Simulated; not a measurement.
A trial cell of Sc₃Al₂N₅, before relaxation:

```cif
data_structure
_symmetry_space_group_name_H-M 'R-3m:H'
_symmetry_Int_Tables_number 166
_cell_length_a 3.3923
_cell_length_b 3.3923
_cell_length_c 41.5475
_cell_angle_alpha 90.000
_cell_angle_beta 90.000
_cell_angle_gamma 120.000
_cell_volume 414.07
loop_
_atom_site_label
_atom_site_type_symbol
_atom_site_symmetry_multiplicity
_atom_site_Wyckoff_symbol
_atom_site_fract_x
_atom_site_fract_y
_atom_site_fract_z
_atom_site_occupancy
Sc1 Sc 6 c 0.00000 0.00000 0.30000 1
Sc2 Sc 3 b 0.33333 0.66667 0.16667 1
Al1 Al 6 c 0.66667 0.33333 0.23333 1
N1 N 6 c 0.33333 0.66667 0.26667 1
N2 N 6 c 0.00000 0.00000 0.20000 1
N3 N 3 a 0.00000 0.00000 0.00000 1
```

Level of theory: DFT PBE, scalar-relativistic, plane waves, PAW. Cutoff 420 eV, Gaussian smearing, Γ-centred meshes. Cell and atoms relax first on a coarse mesh and then on a converged one. In between, the cell is made exact in the group found at 0.06 Å. The steps can't lower the symmetry of their start. No spin polarisation.

A guess keeps its type if space group and coordination stay and the shape of the cell changes little (axis ratios within about 15 %, angles within 6°); the volume may change.

**Question.** Does it keep its structure type, or change into something else?

**Answer.** It keeps its type. The symmetry stays R-3m (No. 166). The volume per atom shrinks by 25.5 %, from 13.8 to 10.3 Å³. The shortest distance goes from 2.40 Å (Al–N and Sc–N) to 2.11 Å (Al–N). The ratio c/a of the conventional cell changes by a factor of 0.99. Counting neighbours within 15 % of an atom's shortest distance, the start has Al 6, N 6, Sc 6 and the end Al 6, N 6, Sc 6.

The last run used a 12×12×12 mesh for its 10-atom cell and Gaussian smearing of 0.02 eV. Symmetry constrained the relaxation, so the result can be a saddle point.

Wall times with 10 atoms in the input, where recorded: PBE single point, 7 s; PBE cell relaxation (2 runs), 57 s to 1.7 min each. They ran on 4 threads of Intel Xeon at 2.5 GHz (Skylake/Cascade Lake). Launch command: `dft run input.yaml --threads 4 --pin off --max-ram 8192MiB --backend cpu --events-out ev --progress --plain --runs-dir out`. This isn't a like-for-like benchmark. The hosts were shared with other jobs. The program was a development build.
